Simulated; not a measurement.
Theory: DFT PBE, scalar-relativistic, plane waves, PAW. All cells share a 420 eV cutoff and Γ-centred k meshes spaced at most about 0.3 Å⁻¹ (about 0.25 or finer for metals, 2π included). Spin is collinear in cells that carry moments; the others ran without spin or lost their moments.

Each guess is relaxed in cell and atoms at zero pressure, on a coarse mesh first where it starts far from rest and then on a converged one. The steps can't lower the symmetry of the start, but it can rise. Energies are static (0 K, no zero-point motion).

Two unrelaxed guesses for Al₂OsN₃:

A. (collinear spin from parallel moments)

Space group P4/mmm (No. 123). a = 3.815 Å, b = 3.815 Å, c = 6.256 Å, α = 90.00°, β = 90.00°, γ = 90.00°
```tsv
atom	site	symmetry	x	y	z
Al	2f	mmm.	0.5000	0.0000	0.0000
Os	1a	4/mmm	0.0000	0.0000	0.0000
N	1d	4/mmm	0.5000	0.5000	0.5000
N	2g	4mm	0.0000	0.0000	0.5977
```

B. (collinear spin from parallel moments)

Space group R-3m:H (No. 166). a = 4.440 Å, b = 4.440 Å, c = 11.833 Å, α = 90.00°, β = 90.00°, γ = 120.00°
```tsv
atom	site	symmetry	x	y	z
Al	6c	3m	0.6667	0.3333	0.2119
Os	3b	-3m	0.3333	0.6667	0.1667
N	9e	.2/m	0.5000	0.5000	0.0000
```

Question: Which guess leads to the lower structure, and by how much?

Answer: B ends lower, by 0.65 eV/atom. A: P4/mmm at 15.2 Å³/atom → P4/mmm at 19.8 Å³/atom; B: R-3m at 11.2 Å³/atom → R-3m at 11.3 Å³/atom. Counting N atoms around Al and Os (those within 1.25 times the shortest such distance or 1.15 times the sum of covalent radii, 1.27 where that leaves under three; a plus sign parts nearer from farther groups; the shortest distance is added where it exceeds 1.18 times the sum of covalent radii), the end of A has Al 4+4 from 3.1 Å, Os 2 and the end of B has Al 3, Os 6. The end of A holds N–N pairs as short as in free N₂ molecules (shortest 1.14 Å); in the end of B the shortest N–N distance is 2.78 Å. End of A. Conventional cell: a = 4.871 Å, c = 4.998 Å. Al has 2 Os at 2.44 Å, 4 N at 3.11 Å, 4 Al at 3.44 Å and 4 N at 3.49 Å; around Os lie 2 N at 1.93 Å and 4 Al at 2.44 Å; around N on a site of symmetry 4mm lie 1 N at 1.14 Å, 1 Os at 1.93 Å, 1 Os at 3.07 Å, 4 Al at 3.11 Å and 4 N at 3.49 Å; 1 more site not described. End of B. Conventional cell: a = 5.566 Å, c = 7.572 Å. Around Al lie 3 N at 2.02 Å and 1 Os at 2.48 Å; Os is surrounded by 6 N at 2.04 Å and 2 Al at 2.48 Å; N is surrounded by 2 Al at 2.02 Å and 2 Os at 2.04 Å.

Ends held by symmetry can be saddle points. Even the lowest of the cells shown lies +0.33 eV/atom against the elements. Spin–orbit coupling, which can matter for Os, is left out. The magnetic state reached may not be the lowest. Some structure types and database cells were kept out of the candidates from the start, so a known form may be missing.
